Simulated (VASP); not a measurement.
# VN in VASP: work function with PBE

Aim: the work function of VN with PBE.

Program: VASP 6.6.1. These are calculated values, not measurements. Logs are shortened: lines on timing, memory, paths and dates and some standing lists are left out, and cuts for length are marked.

## Step 1: The structure

The cell holds a slab with vacuum, 18 atoms: a = 2.912 Å, b = 2.912 Å, c = 30.476 Å, α = 90.00°, β = 90.00°, γ = 90.00°.

The cell was built by a generator and needn't be a form met in nature.

## Step 2: Work function, PBE

The input, INCAR:

```
SYSTEM = VN
ALGO = Fast ; DIPOL = 0.5 0.5 0.500
EDIFF = 1E-6 ; ENCUT = 520
GGA = PE ; IDIPOL = 3
ISIF = 2 ; ISMEAR = 1
KPAR = 4 ; LASPH = .True.
LCHARG = .True. ; LDIPOL = .True.
LREAL = .False. ; LVACPOTAV = .True.
LVHAR = .True. ; LWAVE = .False.
NELM = 150 ; PREC = Accurate
SIGMA = 0.1
```

The input, KPOINTS:

```
k-points
0
Gamma
  13 13 1
  0 0 0
```

The input, POSCAR:

```
VN                                      
1.0
    2.9124880100      0.0000000000      0.0000000000
    0.0000000000      2.9124880100      0.0000000000
    0.0000000000      0.0000000000     30.4755200000
  V               N             
     9     9
Direct
     0.0000000000000000    0.0000000000000000    0.2345031694398178
     0.5000000000000000    0.5000000000000000    0.2951193739097081
     0.0000000000000000    0.0000000000000000    0.3683873693685997
     0.5000000000000000    0.5000000000000000    0.4320545744151704
     0.0000000000000000    0.0000000000000000    0.5000000000000000
     0.5000000000000000    0.5000000000000000    0.5679454255848296
     0.0000000000000000    0.0000000000000000    0.6316126306314004
     0.5000000000000000    0.5000000000000000    0.7048806260902919
     0.0000000000000000    0.0000000000000000    0.7654968305601824
     0.5000000000000000    0.5000000000000000    0.2253433069285240
     0.0000000000000000    0.0000000000000000    0.2977845441211850
     0.5000000000000000    0.5000000000000000    0.3639868675637538
     0.0000000000000000    0.0000000000000000    0.4333745067603468
     0.5000000000000000    0.5000000000000000    0.5000000000000000
     0.0000000000000000    0.0000000000000000    0.5666254932396528
     0.5000000000000000    0.5000000000000000    0.6360131324362462
     0.0000000000000000    0.0000000000000000    0.7022154558788151
     0.5000000000000000    0.5000000000000000    0.7746566930714760
```

Potentials or basis: VASP PAW PBE potentials, release 64 (V_sv, N).

On the command line:

```console
$ cat potpaw_PBE.64/V_sv/POTCAR potpaw_PBE.64/N/POTCAR > POTCAR
$ mpirun -np 4 vasp_std > vasp.out
```

OUTCAR:

```text
SYSTEM = VN
   EDIFF = 1E-6
   ENCUT = 520
   GGA = PE
   ISIF = 2
   ISMEAR = 1
   LASPH = .True.
   LREAL = .False.
   NELM = 150
   PREC = Accurate

 ion  position               nearest neighbor table
   1  0.000  0.000  0.235-  11 1.93  10 2.08  10 2.08  10 2.08  10 2.08   2 2.77   2 2.77   2 2.77
                             2 2.77
   2  0.500  0.500  0.295-  11 2.06  11 2.06  11 2.06  11 2.06  12 2.10  10 2.13   1 2.77   1 2.77
                             1 2.77   1 2.77
   3  0.000  0.000  0.368-  13 1.98  12 2.06  12 2.06  12 2.06  12 2.06  11 2.15   4 2.83   4 2.83
                             4 2.83   4 2.83
   4  0.500  0.500  0.432-  13 2.06  13 2.06  13 2.06  13 2.06  14 2.07  12 2.07   3 2.83   3 2.83
                             3 2.83   3 2.83   5 2.92   5 2.92   5 2.92   5 2.92
   5  0.000  0.000  0.500-  13 2.03  15 2.03  14 2.06  14 2.06  14 2.06  14 2.06   6 2.92   6 2.92
                             4 2.92   6 2.92   4 2.92   4 2.92   6 2.92   4 2.92
   6  0.500  0.500  0.568-  15 2.06  15 2.06  15 2.06  15 2.06  14 2.07  16 2.07   7 2.83   7 2.83
                             7 2.83   7 2.83   5 2.92   5 2.92   5 2.92   5 2.92
   7  0.000  0.000  0.632-  15 1.98  16 2.06  16 2.06  16 2.06  16 2.06  17 2.15   6 2.83   6 2.83
                             6 2.83   6 2.83
   8  0.500  0.500  0.705-  17 2.06  17 2.06  17 2.06  17 2.06  16 2.10  18 2.13   9 2.77   9 2.77
                             9 2.77   9 2.77
   9  0.000  0.000  0.765-  17 1.93  18 2.08  18 2.08  18 2.08  18 2.08   8 2.77   8 2.77   8 2.77
                             8 2.77
  10  0.500  0.500  0.225-   1 2.08   1 2.08   1 2.08   1 2.08   2 2.13
  11  0.000  0.000  0.298-   1 1.93   2 2.06   2 2.06   2 2.06   2 2.06   3 2.15
  12  0.500  0.500  0.364-   3 2.06   3 2.06   3 2.06   3 2.06   4 2.07   2 2.10
  13  0.000  0.000  0.433-   3 1.98   5 2.03   4 2.06   4 2.06   4 2.06   4 2.06
  14  0.500  0.500  0.500-   5 2.06   5 2.06   5 2.06   5 2.06   6 2.07   4 2.07
  15  0.000  0.000  0.567-   7 1.98   5 2.03   6 2.06   6 2.06   6 2.06   6 2.06
  16  0.500  0.500  0.636-   7 2.06   7 2.06   7 2.06   7 2.06   6 2.07   8 2.10
  17  0.000  0.000  0.702-   9 1.93   8 2.06   8 2.06   8 2.06   8 2.06   7 2.15
  18  0.500  0.500  0.775-   9 2.08   9 2.08   9 2.08   9 2.08   8 2.13

  LATTYP: Found a simple tetragonal cell.
 ALAT       =     2.9124880100
 C/A-ratio  =    10.4637409306

  Lattice vectors:

 A1 = (   2.9124880100,   0.0000000000,   0.0000000000)
 A2 = (   0.0000000000,   2.9124880100,   0.0000000000)
 A3 = (   0.0000000000,   0.0000000000,  30.4755200000)

Analysis of symmetry for initial positions (statically):
=====================================================================
 Subroutine PRICEL returns:
 Original cell was already a primitive cell.

 Routine SETGRP: Setting up the symmetry group for a
 simple tetragonal supercell.

 Subroutine GETGRP returns: Found 16 space group operations
 (whereof 16 operations were pure point group operations)
 out of a pool of 16 trial point group operations.

The static configuration has the point symmetry D_4h.

Analysis of symmetry for dynamics (positions and initial velocities):
=====================================================================
 Subroutine PRICEL returns:
 Original cell was already a primitive cell.

 Routine SETGRP: Setting up the symmetry group for a
 simple tetragonal supercell.

 Subroutine GETGRP returns: Found 16 space group operations
 (whereof 16 operations were pure point group operations)
 out of a pool of 16 trial point group operations.

The dynamic configuration has the point symmetry D_4h.

 Subroutine INISYM returns: Found 16 space group operations
 (whereof 16 operations are pure point group operations),
 and found     1 'primitive' translations

----------------------------------------------------------------------------------------

                                     Primitive cell

  volume of cell :     258.5112

  direct lattice vectors                    reciprocal lattice vectors
     2.912488010  0.000000000  0.000000000     0.343349053  0.000000000  0.000000000
     0.000000000  2.912488010  0.000000000     0.000000000  0.343349053  0.000000000
     0.000000000  0.000000000 30.475520000     0.000000000  0.000000000  0.032813222

  length of vectors
     2.912488010  2.912488010 30.475520000     0.343349053  0.343349053  0.032813222

  position of ions in fractional coordinates (direct lattice)
     0.000000000  0.000000000  0.234503169
     0.500000000  0.500000000  0.295119374
     0.000000000  0.000000000  0.368387369
     0.500000000  0.500000000  0.432054574
     0.000000000  0.000000000  0.500000000
     0.500000000  0.500000000  0.567945426
[... 10 lines left out ...]
     0.000000000  0.000000000  0.702215456
[... 42 lines left out ...]
     0.000000000  0.000000000  0.000000000

 Subroutine IBZKPT returns following result:
 ===========================================

 Found     28 irreducible k-points:

 Following reciprocal coordinates:
            Coordinates               Weight
  0.000000  0.000000  0.000000      1.000000
  0.076923  0.000000  0.000000      4.000000
  0.153846  0.000000  0.000000      4.000000
  0.230769  0.000000  0.000000      4.000000
  0.307692  0.000000  0.000000      4.000000
  0.384615  0.000000  0.000000      4.000000
[... 16 lines left out ...]
  0.307692  0.307692  0.000000      4.000000
  0.384615  0.307692  0.000000      8.000000
 [... further k-points ...]
   k-points           NKPTS =     28   k-points in BZ     NKDIM =     28   number of bands    NBANDS=     97
   number of dos      NEDOS =    301   number of ions     NIONS =     18
   total plane-waves  NPLWV = 138240
   dimension x,y,z NGX =    24 NGY =   24 NGZ =  240
   dimension x,y,z NGXF=    48 NGYF=   48 NGZF=  480
   ions per type =               9   9
   NGX,Y,Z   is equivalent  to a cutoff of  13.70, 13.70, 13.09 a.u.
   NGXF,Y,Z  is equivalent  to a cutoff of  27.40, 27.40, 26.18 a.u.
 SYSTEM =  VN
   PREC   = accura    normal or accurate (medium, high low for compatibility)
   ISTART =      0    job   : 0-new  1-cont  2-samecut
   ICHARG =      2    charge: 1-file 2-atom 10-const
   ISPIN  =      1    spin polarized calculation?
   LNONCOLLINEAR =      F non collinear calculations
   LSORBIT =      F    spin-orbit coupling
   LASPH  =      T    aspherical Exc in radial PAW
   ENCUT  =  520.0 eV  38.22 Ry    6.18 a.u.   5.42  5.42 56.66*2*pi/ulx,y,z
   NELM   =    150;   NELMIN=  2; NELMDL= -5     # of ELM steps
   EDIFF  = 0.1E-05   stopping-criterion for ELM
   LREAL  =      F    real-space projection
   EDIFFG = 0.1E-04   stopping-criterion for IOM
   NSW    =      0    number of steps for IOM
   IBRION =     -1    ionic relax: 0-MD 1-quasi-New 2-CG
   NFREE  =      0    steps in history (QN), initial steepest desc. (CG)
   ISIF   =      2    stress and relaxation
   ISYM   =      2    0-nonsym 1-usesym 2-fastsym
   POTIM  = 0.5000    time-step for ionic-motion
   TEBEG  =    0.0;   TEEND  =   0.0 temperature during run
   PSTRESS=    0.0 pullay stress
   NELECT =     162.0000    total number of electrons
   NUPDOWN=      -1.0000    fix difference up-down
   EMIN   =  10.00;   EMAX   =-10.00  energy-range for DOS
   EFERMI =   0.00;   METHOD = LEGACY
   ISMEAR =     1;   SIGMA  =   0.10  broadening in eV -4-tet -1-fermi 0-gaus
   EFERMI_NEDOS =   21; number of points for ismear=-14 and -15
   IALGO  =     68    algorithm
   IMIX   =      4    mixing-type and parameters
     AMIX     =   0.40;   BMIX     =  1.00
     AMIX_MAG =   1.60;   BMIX_MAG =  1.00
  volume/ion in A,a.u.               =      14.36        96.92
  Fermi-wavevector in a.u.,A,eV,Ry     =   1.400942  2.647396 26.703302  1.962637
  Thomas-Fermi vector in A             =   2.523852
   LORBIT       =      0    0 simple, 1 ext, 2 COOP (PROOUT), +10 PAW based schemes
   GGA     = PE    functional components
   LHFCALC =     F    Hartree Fock is set to
   AEXX    =    0.0000 exact exchange contribution
   IVDW    =     0    specifies the selected vdW correction
   LEPSILON=     F    determine dielectric tensor
   LRPA    =     F    only Hartree local field effects (RPA)
 non-spin polarized calculation
 RMM-DIIS sequential band-by-band and
 Methfessel and Paxton  Order N= 1 SIGMA  =   0.10
  energy-cutoff  :      520.00
  volume of cell :      258.51
 maximum number of plane-waves:      7023
 NGX is ok and might be reduce to    24
   NGX = 11   NGY = 11   NGZ =113

 number of electron     162.0000048 magnetization

 dipolmoment           0.000000      0.000000      0.000000 electrons x Angstroem

 Free energy of the ion-electron system (eV)
  ---------------------------------------------------
  ext. energy  EPLUGINS =         0.00000000
  ---------------------------------------------------
  free energy    TOTEN  =      -173.00301905 eV

  energy without entropy =     -173.00663178  energy(sigma->0) =     -173.00422329

 E-fermi :   5.7295     XC(G=0):  -8.8489

 val. band max:        5.7265419573   @ k =   0.2308   0.2308   0.0000
 cond. band min:       5.7302024676   @ k =   0.0769   0.0000   0.0000
 fundamental gap:      0.0036605103
 Fermi energy:         5.7295096768

 k-point     1 :       0.0000    0.0000    0.0000
  band No.  band energies     occupation
      1     -59.7632      2.00000
      2     -59.7243      2.00000
      3     -59.7216      2.00000
      4     -59.6078      2.00000
      5     -59.6011      2.00000
      6     -59.5351      2.00000
[... 2293 lines left out ...]
     92       6.9438     -0.00000
     93       6.9668     -0.00000

 [... further k-points ...]

 [bands above 93 left out]

------------------------ aborting loop because EDIFF is reached ----------------------------------------

  FORCE on cell =-STRESS in cart. coord.  units (eV):
  Direction    XX          YY          ZZ          XY          YZ          ZX
  --------------------------------------------------------------------------------------
  -------------------------------------------------------------------------------------
  Total       -6.8674724     -6.8674724      0.0612092      0.0000000     -0.0000000      0.0000000
  in kB      -42.5625940    -42.5625940      0.3793565      0.0000000     -0.0000000      0.0000000
  external PRESSURE =     -28.2486105 kB  Pullay stress =       0.0000000 kB

 VOLUME and BASIS-vectors are now :
 -----------------------------------------------------------------------------
  energy-cutoff  :      520.00
  volume of cell :      258.51
      direct lattice vectors                 reciprocal lattice vectors
     2.912488010  0.000000000  0.000000000     0.343349053  0.000000000  0.000000000
     0.000000000  2.912488010  0.000000000     0.000000000  0.343349053  0.000000000
     0.000000000  0.000000000 30.475520000     0.000000000  0.000000000  0.032813222

 POSITION                                       TOTAL-FORCE (eV/Angst)
 -----------------------------------------------------------------------------------
      0.00000      0.00000      7.14661        -0.000000      0.000000     -0.005960
      1.45624      1.45624      8.99392         0.000000     -0.000000     -0.009569
      0.00000      0.00000     11.22680        -0.000000      0.000000      0.005733
      1.45624      1.45624     13.16709        -0.000000      0.000000      0.003339
      0.00000      0.00000     15.23776        -0.000000      0.000000      0.000000
      1.45624      1.45624     17.30843        -0.000000      0.000000     -0.003339
[... 10 lines left out ...]
      0.00000      0.00000     21.40038        -0.000000      0.000000      0.001164
      1.45624      1.45624     23.60807        -0.000000      0.000000      0.003920
 -----------------------------------------------------------------------------------
    total drift:                                0.000000     -0.000000      0.000000

  FREE ENERGIE OF THE ION-ELECTRON SYSTEM (eV)
  ---------------------------------------------------
  free  energy   TOTEN  =      -173.0030190535 eV

  energy  without entropy=     -173.0066317775  energy(sigma->0) =     -173.00422329

 vacuum level on the upper side and lower side of the slab         9.611         9.611
```

Run time: 5 min. Hardware: 4 MPI ranks of Intel Xeon 6975P-C (Granite Rapids), shared host; peak memory 0.66 GiB.

Results:

```yaml
Free_energy: -173.0030 eV
Largest_force: 0.010 eV/Å
Band_gap_on_the_k_mesh: none (metal or under the smearing width)
Work_function_of_the_upper_face: 3.88 eV
Work_function_of_the_lower_face: 3.88 eV
```

Forces on the atoms (eV/Å):
```
V    0.000  0.000 -0.006
V    0.000  0.000 -0.010
V    0.000  0.000  0.006
V    0.000  0.000  0.003
V    0.000  0.000  0.000
V    0.000  0.000 -0.003
V    0.000  0.000 -0.006
V    0.000  0.000  0.010
V    0.000  0.000  0.006
N    0.000  0.000 -0.004
N    0.000  0.000 -0.001
N    0.000  0.000 -0.001
N    0.000  0.000 -0.005
N    0.000  0.000  0.000
N    0.000  0.000  0.005
N    0.000  0.000  0.001
N    0.000  0.000  0.001
N    0.000  0.000  0.004
```

Levels at points of the mesh, in eV from the Fermi level:
```
           k point  band 78  band 79  band 80  band 81  band 82  band 83
(0.00, 0.00, 0.00)    -2.15    -1.81    -1.56    -1.49    -1.44    -1.44
```

Caveat: the run has no spin polarisation. With open d or f shells a metallic result of PBE can be an artefact of self-interaction; +U or a hybrid may open a gap.
